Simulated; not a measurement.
An input:

```yaml
crystal:
  lattice:
    - [-1.6234887815, 1.6235260762, 1.2377285719]
    - [1.6235260762, -1.6234887815, 1.2377285719]
    - [3.0420535656, 3.0420535656, -1.2376602667]
  atoms:
    - { symbol: Fe, position: [1.26043e-05, 0.9999873957, 1.0], spin: 2.599 }
    - { symbol: Fe, position: [0.7499873957, 0.2500126043, 0.5], spin: 2.599 }
hamiltonian:
  xc: revpbe
  pseudopotentials:
    kind: paw
    paw:
      Fe: "pseudopotentials/Fe.paw"
basis:
  ecutwfc: 420
  fft_grid_basis: typed
kpoints:
  mp_grid: { grid: [24, 24, 12], shift: [0, 0, 0] }
magnetization:
  spin_polarized: true
scf:
  occupations: { method: fermi_dirac, width: 0.05 }
```

Output

```
Engine: dft, x86_64-unknown-linux-gnu
Pseudopotentials: kind: paw
Pseudopotential: Fe, paw, valence charge 16, recommended cutoff 420 eV (normal) 
Functional definition: revPBE
  parameter kappa = 1.245
  parameter beta = 0.06672455060314922
  exchange = pbe_x(kappa = kappa, mu = beta*pi^2/3)
  correlation = pbe_c(beta = beta)
Crystal: 2 atoms, lattice volume = 24.452 Å³
Basis set: ecut = 420 eV, 481 PW (Γ)
Bands: 23, of which v1, the nominal top of the filled ones, is band 16 counted from 1 (15 counted from 0)
Symmetry: 4 space group operations
Space group: C2/c (ITA 15), of the structure as read, at distance tolerance 2.9e-5 Å
Magnetic group: BNS 15.85 (UNI 92), of the structure as read, at distance tolerance 2.9e-5 Å
k-points: 1814 of 6912
Non-local potential: Fe, projectors of the file, l = 0: 3, l = 1: 2, l = 2: 3, l = 3: 1
PAW form: soft (Blöchl's): semilocal exchange-correlation on the pseudo side does not see the compensation charge
PAW frozen core: Fe, regenerated for the run's functional, and the local potential with it (the file was generated under x = pbe(κ = 0.804, μ = 0.2195149727645171), c = pbe(β = 0.06672455060314922))
PAW one-centre angular grid: Fe, 590 points (default); XC on 64 Gauss nodes
Initial density: superposition of atomic densities (chi_scale 0.1, normalization cell)
Starting moments: Σ|m| = 5.198 μB on 2 of 2 sites
Initial wavefunctions: pseudopotential atomic-orbital guess
Functional: x = revpbe(κ = 1.245, μ = 0.2195149727645171), c = pbe(β = 0.06672455060314922)
SCF iter   1: F=—  HF=-8967.301425 eV  |F-HF|=—  |Δ(HF+E_count)|=         —  Δρ=7.34e-2 (↑3.78e-2 ↓7.34e-2)  dr2=1.88e0  dr2_m=1.28e-1  M=4.820 μB ∫|m|=4.902 μB  β_m=0.30  ethr=3.10e-3  ⟨swp⟩=4.9  Hψ=307519  notcnv=0
Mixer restart at iter 1: flushing history
SCF iter   2: F=—  HF=-8966.753314 eV  |F-HF|=—  |Δ(HF+E_count)|=   5.48e-1  Δρ=5.24e-2 (↑2.35e-2 ↓5.24e-2)  dr2=1.90e-1  dr2_m=3.11e-1  M=5.123 μB ∫|m|=5.250 μB  β_m=0.41  ethr=3.10e-3  ⟨swp⟩=2.4  Hψ=148590  notcnv=0  defer=4492
SCF iter   3: F=—  HF=-8967.092537 eV  |F-HF|=—  |Δ(HF+E_count)|=   3.39e-1  Δρ=3.77e-2 (↑3.77e-2 ↓2.43e-2)  dr2=3.70e-2  dr2_m=2.05e-1  M=5.210 μB ∫|m|=5.386 μB  β_m=0.70  ethr=5.94e-4  ⟨swp⟩=2.0  Hψ=120585  notcnv=0  defer=4493
SCF iter   4: F=—  HF=-8967.551494 eV  |F-HF|=—  |Δ(HF+E_count)|=   4.59e-1  Δρ=1.65e-2 (↑1.65e-2 ↓5.09e-3)  dr2=3.21e-2  dr2_m=2.38e-2  M=5.155 μB ∫|m|=5.393 μB  β_m=0.85  ethr=1.16e-4  ⟨swp⟩=2.9  Hψ=178422  notcnv=0  defer=4493
SCF iter   5: F=—  HF=-8967.590092 eV  |F-HF|=—  |Δ(HF+E_count)|=   3.86e-2  Δρ=2.73e-3 (↑2.73e-3 ↓7.52e-4)  dr2=1.68e-3  dr2_m=3.59e-4  M=5.108 μB ∫|m|=5.383 μB  β_m=0.80  ethr=1.00e-4  ⟨swp⟩=2.5  Hψ=159345  notcnv=0  defer=4650
SCF iter   6: F=—  HF=-8967.592460 eV  |F-HF|=—  |Δ(HF+E_count)|=   2.37e-3  Δρ=1.05e-3 (↑1.05e-3 ↓1.01e-3)  dr2=6.33e-4  dr2_m=1.74e-6  M=5.112 μB ∫|m|=5.384 μB  β_m=0.87  ethr=5.25e-6  ⟨swp⟩=1.5  Hψ=99686  notcnv=0  defer=4627
SCF iter   7: F=—  HF=-8967.592390 eV  |F-HF|=—  |Δ(HF+E_count)|=   7.06e-5  Δρ=5.86e-5 (↑5.86e-5 ↓3.21e-5)  dr2=4.95e-7  dr2_m=3.28e-7  M=5.116 μB ∫|m|=5.389 μB  β_m=0.88  ethr=1.98e-6  ⟨swp⟩=2.2  Hψ=107959  notcnv=0  defer=4640
SCF iter   8: F=—  HF=-8967.592392 eV  |F-HF|=—  |Δ(HF+E_count)|=   2.20e-6  Δρ=1.46e-5 (↑8.77e-6 ↓1.46e-5)  dr2=8.70e-8  dr2_m=7.79e-9  M=5.116 μB ∫|m|=5.389 μB  β_m=0.94  ethr=1.55e-9  ⟨swp⟩=2.0  Hψ=142685  notcnv=0  defer=4642
SCF iter   9: F=-8967.592392 eV  HF=-8967.592392 eV  |F-HF|=2.02e-8  |Δ(HF+E_count)|=   9.14e-8  Δρ=8.44e-6 (↑4.92e-6 ↓8.44e-6)  dr2=2.68e-8  dr2_m=8.05e-10  M=5.116 μB ∫|m|=5.390 μB  ethr=2.72e-10  ⟨swp⟩=1.0  Hψ=200839  notcnv=0
SCF 1 converged in 9 iterations: F = -8967.592392 eV  dr2 = 2.68e-8
SCF converged after 9 iterations
Magnetization: 5.1158 μB (18.5579 up, 13.4421 down)
Absolute magnetization: 5.3896 μB (∫|ρ↑−ρ↓|, with the PAW one-centre terms)
Spin contamination: 0.1014 ħ² per cell (⟨S²⟩ above its minimum at these occupations)
Per-site moments (μB) at R_I (Å): [(2.609221144378181, 1.021126072049273), (2.609221144378181, 1.021126072049273)]
Free energy (F): -8967.592392 eV
Harris-Foulkes:  -8967.592392 eV  (|F-HF|=2.02e-8)
Internal energy: -8967.580595 eV  (E = F + TS)
E sigma→0 (E₀):  -8967.586493 eV
Entropy (-TS):   -0.011797 eV (-5.899 meV/atom)
Fermi energy:    17.181234 eV
--- Per-component energies (eV) ---
  E_band       = -466.663194
  E_kinetic    = 696.586589
  E_local      = -4321.996195  (includes V_loc(G=0)·N_el)
  E_nonlocal   = 440.460319
  E_hartree    = 1810.293373
  E_xc         = -234.309752
  E_vxc        = -301.255303  (∫ρ·V_xc dr)
  E_paw        = -2742.062188  (= ΣΔE_a)
  E_vpaw       = -601.060898  (= ΣTr[D̂ρ^β])
  E_aug_tail   = 0.001616  (compensation charges beyond the density's cutoff)
  E_ewald      = -4616.485725
  E_core_change = -0.068632  (= ΣΔE_core)
  E_smearing   = -0.011797  (= −TS)
  E_closure    = 0.000000  (closes the sum)
  Σ components = -8967.592392   (vs F -8967.592392, Δ=0.00e0)
```

Time and hardware: the run behind this (2 atoms in its input) took 48 s (wall time) on 2 threads (processor not recorded). The program was a development build.
